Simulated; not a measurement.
A free-standing puckered monolayer of PAs, relaxed with r2SCAN. The sheet's in-plane cell has a = 4.702 Å, b = 3.472 Å (γ = 90.0°), and its outermost atoms lie 2.34 Å apart along the normal. Around P lie 1 P at 2.22 Å and 2 As at 2.35 Å; around As lie 2 P at 2.35 Å and 1 As at 2.50 Å.

The axes x, y and z are those of this cell:
```xyz
4
Lattice="4.7023 0.0000 0.0000 0.0000 3.4716 0.0000 0.0000 0.0000 28.0433" Properties=species:S:1:pos:R:3 pbc="T T F"
P     0.3282    0.0000   10.5578
As    1.9044    1.7358   10.6691
As    2.7978    1.7358    8.3309
P     4.3741    0.0000    8.4422
```
Two periodic directions, a and b.

Unstrained: The PBE gap is direct at Γ: 0.962 eV. With r2SCAN the gap is 1.153 eV and direct, at Γ. The HSE06 gap is direct at Γ: 1.604 eV. Meshes: PBE 6×8×1, r2SCAN 6×8×1, HSE06 4×6×1. Strains are changes of length per length, and xy shears are angles. After each strain the atoms were relaxed again with r2SCAN within the symmetry that the strain leaves, so tilts or polar shifts that break it weren't tested; points keep the names that they have in the unstrained zone. Values at 0 K without nuclear motion; spin polarisation is off, and the phase may be a hypothetical one.

(1) Estimate what uniaxial +5.0 % along y, other directions held does to the gap.

(2) Apply xy shear, engineering strain (angle) +1.0 %. How far does the gap move, against the unstrained cell?

(3) Apply uniaxial -5.0 % along x, other directions held. How far does the gap move, against the unstrained cell?

(4) Apply in-plane biaxial -4.0 %. How far does the gap move, against the unstrained cell?

(5) Order the strained cells by their HSE06 gap, smallest first.
A. uniaxial -5.0 % along x, other directions held
B. uniaxial +5.0 % along y, other directions held
C. xy shear, engineering strain (angle) +1.0 %
D. in-plane biaxial -4.0 %

Answers

(1) PBE: the gap goes from 0.962 to 0.913 eV (-0.049 eV); it turns from direct (Γ) to indirect (Γ → Γ–X (0.67)). r2SCAN: the gap goes from 1.153 to 1.186 eV (+0.033 eV); it turns from direct (Γ) to indirect (Γ → Γ–X (0.67)). HSE06: the gap goes from 1.604 to 1.613 eV (+0.009 eV); it turns from direct (Γ) to indirect (Γ → Γ–X (0.67)). The r2SCAN energy rises by 26.7 meV an atom.

(2) PBE: the gap goes from 0.962 to 0.961 eV (-0.001 eV). r2SCAN: the gap goes from 1.153 to 1.153 eV (0.000 eV). HSE06: the gap goes from 1.604 to 1.604 eV (0.000 eV). The r2SCAN energy rises by 0.3 meV an atom.

(3) PBE: the gap goes from 0.962 to 0.596 eV (-0.366 eV); it turns from direct (Γ) to indirect (Γ–X (0.72) → Γ). r2SCAN: the gap goes from 1.153 to 0.785 eV (-0.368 eV); it turns from direct (Γ) to indirect (Γ–X (0.72) → Γ). HSE06: the gap goes from 1.604 to 1.185 eV (-0.419 eV); it turns from direct (Γ) to indirect (Γ–X (0.72) → Γ). The r2SCAN energy rises by 9.5 meV an atom.

(4) PBE: the gap goes from 0.962 to 0.463 eV (-0.499 eV); it turns from direct (Γ) to indirect (Γ–X (0.74) → Γ). r2SCAN: the gap goes from 1.153 to 0.644 eV (-0.509 eV); it turns from direct (Γ) to indirect (Γ–X (0.74) → Γ). HSE06: the gap goes from 1.604 to 1.050 eV (-0.554 eV); it turns from direct (Γ) to indirect (Γ–X (0.74) → Γ). The r2SCAN energy rises by 35.1 meV an atom.

(5) D (1.05 eV), A (1.19 eV), C (1.60 eV), B (1.61 eV).

The runs are scalar-relativistic, without spin-orbit coupling.

Where an edge lies off the special points, it is a point of the mesh or the k point where a search put PBE's edge or least direct gap, reused for the other functionals, whose own edges may lie a little apart.

The meshes of the hybrids are coarse, so their gaps aren't converged to the digits shown.

For some runs the program warns that the potential is rough where the density is thin, which bears on empty states near the vacuum.

Wall times with 4 atoms in the input: PBE single point (5 runs), 4 to 5.7 s each; r2SCAN single point (5 runs), 11 to 17 s each; HSE06 single point (5 runs), 4.2 to 6.1 min each. They ran on 4 threads of Arm Neoverse V2. Launch command: `dft run input.yaml --threads 4 --pin off --max-ram 5529MiB --backend cpu --events-out ev --progress --plain --runs-dir out`. This isn't a like-for-like benchmark. The hosts were shared, so the times are rough. The program was a development build.
